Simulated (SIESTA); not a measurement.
# TlS (Fm-3m) in SIESTA: further runs, part 2 of 2

SIESTA 5.4.2. The steps go on from the part before.

### 3 Single point, vdW-DF-cx, 22.85 Å³/atom (cell relaxed)

TlS.fdf reads:

```
SystemName                      TlS
SystemLabel                     TlS
NumberOfSpecies                 2
NumberOfAtoms                   2
%block ChemicalSpeciesLabel
  1  81 Tl
  2  16 S
%endblock ChemicalSpeciesLabel

LatticeConstant                 1.0 Ang
%block LatticeVectors
     0.0000440814     2.8377561412     2.8377561412
     2.8377561412     0.0000440814     2.8377561412
     2.8377561412     2.8377561412     0.0000440814
%endblock LatticeVectors
AtomicCoordinatesFormat         Fractional
%block AtomicCoordinatesAndAtomicSpecies
     0.0000000000     0.0000000000     0.0000000000  1  Tl
     0.5000000000     0.5000000000     0.5000000000  2  S
%endblock AtomicCoordinatesAndAtomicSpecies

%block kgrid.MonkhorstPack
    6   0   0  0.0
    0   6   0  0.0
    0   0   6  0.0
%endblock kgrid.MonkhorstPack
XC.Functional                   VDW
XC.Authors                      BH
PAO.BasisSize                   DZP
PAO.EnergyShift                 0.002 Ry
Mesh.Cutoff                     500 Ry
OccupationFunction              FD
ElectronicTemperature           0.05 eV
MaxSCFIterations                120
SCF.MustConverge                false
SCF.Mixer.Method                Pulay
SCF.Mixer.Weight                0.25
SCF.Mixer.History               8
SCF.DM.Tolerance                5.0e-05
SCF.H.Tolerance                 1.0e-03 eV
WriteForces                     true
Charge.Mulliken                 end
%block PAO.Basis
  Tl 4
  n=6 0 2
    6.858 0.000
  n=6 1 2
    9.500 0.000
  n=5 2 1
    4.696
  n=6 2 1
    9.500
%endblock PAO.Basis
```

Potentials or basis: PseudoDojo 0.4 standard (PBE files), DZP (energy shift 0.002 Ry; radii capped at 9.5 bohr).

On the command line:

```sh
$ siesta TlS.fdf > TlS.out 2>&1
```

TlS.out:

```text
Version         : 5.4.2

                           ***********************
                           *  WELCOME TO SIESTA  *
                           ***********************

 NOTE: Siesta V5 introduces some new defaults for basis-set generation
 NOTE: which might lead to slightly different numerical results.
 NOTE: Please see the manual for full details and compatibility measures.

reinit: Reading from file TlS.fdf

reinit: -----------------------------------------------------------------------
reinit: System Name: TlS
reinit: -----------------------------------------------------------------------
reinit: System Label: TlS
reinit: -----------------------------------------------------------------------

initatom: Reading input for the pseudopotentials and atomic orbitals ----------
Species number:   1 Atomic number:   81 Label: Tl
Species number:   2 Atomic number:   16 Label: S

Ground state valence configuration (from tables):   6s02  6p01  6d00  5f00
Ground state valence configuration (from tables):   3s02  3p04  3d00  4f00

---- Processing specs for species: Tl
Reading pseudopotential information in PSML from:
  Tl.psml
PSML file version: 1.1
Using libxc ids:  101 130
GGA--PBE XC_GGA_X_PBE--XC_GGA_C_PBE pb
[... 610 lines left out ...]

siesta: Pressure (static):
siesta:                Solid            Molecule  Units
siesta:           0.00025766          0.00025766  Ry/Bohr**3
siesta:           0.02365732          0.02365732  eV/Ang**3
siesta:          37.90321025         37.90321025  kBar

Basis Enthalpy Calculation:
    Basis Pressure for species 1(Tl) :      0.2000000 GPa
    Basis Pressure for species 2(S) :      0.2000000 GPa

    Orbital volume contribution        =           2.646459 eV
    (Free)E + p_basis*V_orbitals       =       -1951.018565 eV
    (Free)Eharris+ p_basis*V_orbitals  =       -1951.018565 eV

mulliken: Atomic and Orbital Populations:

Species: Tl
Atom  Qatom  Qorb
               6s      6s      6py     6pz     6px     6py     6pz     6px
               5dxy    5dyz    5dz2    5dxz    5dx2-y2 6dxy    6dyz    6dz2
               6dxz    6dx2-y2
   1 12.304   1.543   0.042  -0.082  -0.082  -0.082   0.295   0.295   0.295
              1.980   1.980   1.978   1.980   1.978   0.043   0.043   0.028

              0.043   0.028

Species: S
Atom  Qatom  Qorb
               3s      3s      3py     3pz     3px     3py     3pz     3px
               3Pdxy   3Pdyz   3Pdz2   3Pdxz   3Pdx2-y2
   2  6.696   1.998  -0.057   1.784   1.784   1.784  -0.253  -0.253  -0.253
              0.014   0.014   0.061   0.014   0.061

mulliken: Qtot =       19.000

Mulliken Atomic Populations:
Atom #   charge [q] valence [e]  Species
     1     0.696068   12.303932  Tl
     2    -0.696068    6.696068  S
 Total    -0.000000

Job completed
```

Wall time 53 s (1 thread of Arm Neoverse V1, shared host); peak memory 0.33 GiB.

Results:

| Item | Value |
| --- | --- |
| Free energy | -1953.6650 eV |
| Pressure | 3.8 GPa |
| Band gap on the k mesh | none (metal or under the smearing width) |

Caveat: semicore shells carry a single zeta, which can move pressures by several GPa and volumes by a few percent; the potentials were made for another functional, which shifts forces and pressure; the basis of atomic orbitals isn't converged, which shifts pressures, moduli and gaps.

### 4 Single point, vdW-DF-cx, 23.34 Å³/atom (cell relaxed)

TlS.fdf, as its differences from that of step 3:

```diff
@@ -11,5 +11,5 @@
 %block LatticeVectors
-     0.0000440814     2.8377561412     2.8377561412
-     2.8377561412     0.0000440814     2.8377561412
-     2.8377561412     2.8377561412     0.0000440814
+     0.0000443918     2.8577409979     2.8577409979
+     2.8577409979     0.0000443918     2.8577409979
+     2.8577409979     2.8577409979     0.0000443918
 %endblock LatticeVectors
```

On the command line:

```sh
$ siesta TlS.fdf > TlS.out 2>&1
```

Run time: 52 s. Hardware: 1 thread of Arm Neoverse V1, shared host; peak memory 0.33 GiB.

Results (log left out):

* Free energy: -1953.6835 eV
* Pressure: 2.4 GPa
* Band gap on the k mesh: none (metal or under the smearing width)

Caveat: semicore shells carry a single zeta, which can move pressures by several GPa and volumes by a few percent; the potentials were made for another functional, which shifts forces and pressure; the basis of atomic orbitals isn't converged, which shifts pressures, moduli and gaps.

### 5 Single point, vdW-DF-cx, 23.82 Å³/atom (cell relaxed)

TlS.fdf, as its differences from that of step 4:

```diff
@@ -11,5 +11,5 @@
 %block LatticeVectors
-     0.0000443918     2.8577409979     2.8577409979
-     2.8577409979     0.0000443918     2.8577409979
-     2.8577409979     2.8577409979     0.0000443918
+     0.0000446980     2.8774501793     2.8774501793
+     2.8774501793     0.0000446980     2.8774501793
+     2.8774501793     2.8774501793     0.0000446980
 %endblock LatticeVectors
```

On the command line:

```sh
$ siesta < TlS.fdf > TlS.out 2>&1
```

Wall time 50 s (1 thread of Arm Neoverse V1, shared host); peak memory 0.33 GiB.

Results (log left out):

```yaml
Free_energy: -1953.6938 eV
Pressure: 1.1 GPa
Band_gap_on_the_k_mesh: none (metal or under the smearing width)
```

Caveat: semicore shells carry a single zeta, which can move pressures by several GPa and volumes by a few percent; the potentials were made for another functional, which shifts forces and pressure; the basis of atomic orbitals isn't converged, which shifts pressures, moduli and gaps.

### 6 Single point, vdW-DF-cx, 24.31 Å³/atom (cell relaxed)

TlS.fdf, as its differences from that of step 5:

```diff
@@ -11,5 +11,5 @@
 %block LatticeVectors
-     0.0000446980     2.8774501793     2.8774501793
-     2.8774501793     0.0000446980     2.8774501793
-     2.8774501793     2.8774501793     0.0000446980
+     0.0000450000     2.8968930000     2.8968930000
+     2.8968930000     0.0000450000     2.8968930000
+     2.8968930000     2.8968930000     0.0000450000
 %endblock LatticeVectors
```

Potentials or basis: PseudoDojo 0.4 standard (PBE files), DZP (energy shift 0.002 Ry; radii capped at 9.5 bohr).

On the command line:

```sh
$ siesta TlS.fdf > TlS.out 2>&1
```

It took 48 s on 1 thread of Arm Neoverse V1, shared host; peak memory 0.33 GiB.

Results (log left out):

```
Free energy            : -1953.6967 eV
Pressure               : -0.1 GPa
Band gap on the k mesh : none (metal or under the smearing width)
```

Caveat: semicore shells carry a single zeta, which can move pressures by several GPa and volumes by a few percent; the potentials were made for another functional, which shifts forces and pressure; the basis of atomic orbitals isn't converged, which shifts pressures, moduli and gaps.

### 7 Single point, vdW-DF-cx, 24.80 Å³/atom (cell relaxed)

TlS.fdf, as its differences from that of step 6:

```diff
@@ -11,5 +11,5 @@
 %block LatticeVectors
-     0.0000450000     2.8968930000     2.8968930000
-     2.8968930000     0.0000450000     2.8968930000
-     2.8968930000     2.8968930000     0.0000450000
+     0.0000452980     2.9160782810     2.9160782810
+     2.9160782810     0.0000452980     2.9160782810
+     2.9160782810     2.9160782810     0.0000452980
 %endblock LatticeVectors
```

On the command line:

```sh
$ siesta < TlS.fdf > TlS.out 2>&1
```

Run time: 47 s. Hardware: 1 thread of Arm Neoverse V1, shared host; peak memory 0.32 GiB.

It converged, with:

| Property | Result |
| --- | --- |
| Free energy | -1953.6930 eV |
| Pressure | -1.1 GPa |
| Band gap on the k mesh | none (metal or under the smearing width) |

Caveat: semicore shells carry a single zeta, which can move pressures by several GPa and volumes by a few percent; the potentials were made for another functional, which shifts forces and pressure; the basis of atomic orbitals isn't converged, which shifts pressures, moduli and gaps.

### 8 Single point, vdW-DF-cx, 25.28 Å³/atom (cell relaxed)

TlS.fdf, as its differences from that of step 7:

```diff
@@ -11,5 +11,5 @@
 %block LatticeVectors
-     0.0000452980     2.9160782810     2.9160782810
-     2.9160782810     0.0000452980     2.9160782810
-     2.9160782810     2.9160782810     0.0000452980
+     0.0000455922     2.9350143848     2.9350143848
+     2.9350143848     0.0000455922     2.9350143848
+     2.9350143848     2.9350143848     0.0000455922
 %endblock LatticeVectors
```

On the command line:

```sh
$ siesta TlS.fdf > TlS.out 2>&1
```

Wall time 47 s (1 thread of Arm Neoverse V1, shared host); peak memory 0.32 GiB.

The run converged. Its results:

* Free energy: -1953.6835 eV
* Pressure: -2.0 GPa
* Band gap on the k mesh: none (metal or under the smearing width)

Caveat: semicore shells carry a single zeta, which can move pressures by several GPa and volumes by a few percent; the potentials were made for another functional, which shifts forces and pressure; the basis of atomic orbitals isn't converged, which shifts pressures, moduli and gaps.

### 9 Single point, vdW-DF-cx, 25.77 Å³/atom (cell relaxed)

TlS.fdf, as its differences from that of step 8:

```diff
@@ -11,5 +11,5 @@
 %block LatticeVectors
-     0.0000455922     2.9350143848     2.9350143848
-     2.9350143848     0.0000455922     2.9350143848
-     2.9350143848     2.9350143848     0.0000455922
+     0.0000458826     2.9537092480     2.9537092480
+     2.9537092480     0.0000458826     2.9537092480
+     2.9537092480     2.9537092480     0.0000458826
 %endblock LatticeVectors
```

Potentials or basis: PseudoDojo 0.4 standard (PBE files), DZP (energy shift 0.002 Ry; radii capped at 9.5 bohr).

On the command line:

```sh
$ siesta < TlS.fdf > TlS.out 2>&1
```

It took 46 s on 1 thread of Arm Neoverse V1, shared host; peak memory 0.32 GiB.

Results (log left out):

- Free energy: -1953.6688 eV
- Pressure: -2.8 GPa
- Band gap on the k mesh: none (metal or under the smearing width)

Caveat: semicore shells carry a single zeta, which can move pressures by several GPa and volumes by a few percent; the potentials were made for another functional, which shifts forces and pressure; the basis of atomic orbitals isn't converged, which shifts pressures, moduli and gaps.

### 10 Equation of state, vdW-DF-cx (cell relaxed)

This step only gathers the single runs of the series.

What came out:

```
Equilibrium volume                      : 24.27 Å³/atom
Bulk modulus                            : 54 GPa
Pressure derivative of the bulk modulus : 4.9
```

Energy against volume, from the lowest point:
```
volume (Å³/atom)  energy (meV/atom)
          22.852              15.84
          23.338               6.59
          23.824               1.45
          24.310               0.00
          24.796               1.85
          25.283               6.62
          25.769              13.94
```

Caveat: semicore shells carry a single zeta, which can move pressures by several GPa and volumes by a few percent; the potentials were made for another functional, which shifts forces and pressure; the basis of atomic orbitals isn't converged, which shifts pressures, moduli and gaps.
